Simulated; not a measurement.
Method: DFT PBE, scalar-relativistic, plane waves, PAW. Settings: cutoff 420 eV, Γ-centred meshes spaced at most about 0.3 Å⁻¹, and about 0.25 Å⁻¹ or finer for metals (2π included), Gaussian smearing. No spin polarisation.

Temperature and zero-point effects are left out.

Question: Order these relaxed structures of Sc3AlP by energy, lowest first, with the energy over the lowest of them.
A.

Space group P-6m2 (No. 187). a = 4.524 Å, b = 4.524 Å, c = 6.164 Å, α = 90.00°, β = 90.00°, γ = 120.00°
```json
{"atom": "Sc", "site": "2h", "symmetry": "3m.", "x": "0.3333", "y": "0.6667", "z": "0.2674"}
{"atom": "Sc", "site": "1e", "symmetry": "-6m2", "x": "0.6667", "y": "0.3333", "z": "0.0000"}
{"atom": "Al", "site": "1a", "symmetry": "-6m2", "x": "0.0000", "y": "0.0000", "z": "0.0000"}
{"atom": "P", "site": "1f", "symmetry": "-6m2", "x": "0.6667", "y": "0.3333", "z": "0.5000"}
```

B.

Space group Pm-3m (No. 221). a = 4.859 Å, b = 4.859 Å, c = 4.859 Å, α = 90.00°, β = 90.00°, γ = 90.00°
```
atom  site  symmetry       x       y       z
  Sc    3d    4/mm.m  0.5000  0.0000  0.0000
  Al    1b      m-3m  0.5000  0.5000  0.5000
   P    1a      m-3m  0.0000  0.0000  0.0000
```

C.

Space group Pm-3m (No. 221). a = 5.008 Å, b = 5.008 Å, c = 5.008 Å, α = 90.00°, β = 90.00°, γ = 90.00°
```json
{"atom": "Sc", "site": "3d", "symmetry": "4/mm.m", "x": "0.5000", "y": "0.0000", "z": "0.0000"}
{"atom": "Al", "site": "1a", "symmetry": "m-3m", "x": "0.0000", "y": "0.0000", "z": "0.0000"}
{"atom": "P", "site": "1b", "symmetry": "m-3m", "x": "0.5000", "y": "0.5000", "z": "0.5000"}
```

Answer: B (0 meV/atom), A (274 meV/atom), C (882 meV/atom). Forms: B antiperovskite type, Pm-3m; A P-6m2; C antiperovskite type, Pm-3m. Counting Al or Sc atoms around P (for each partner element, those within 1.25 times its shortest distance or 1.15 times the sum of covalent radii, where it is the nearest in units of that sum or under 1.3; the shortest distance is added where it is long for a bond): B has P 6; A has P 8; C has P 12 from 3.5 Å. All come from invented guesses. Shaken at random and relaxed again, B came back.

Cells without such a test can be saddle points. Some candidate types were left out of the draw beforehand, so a known form may be missing.
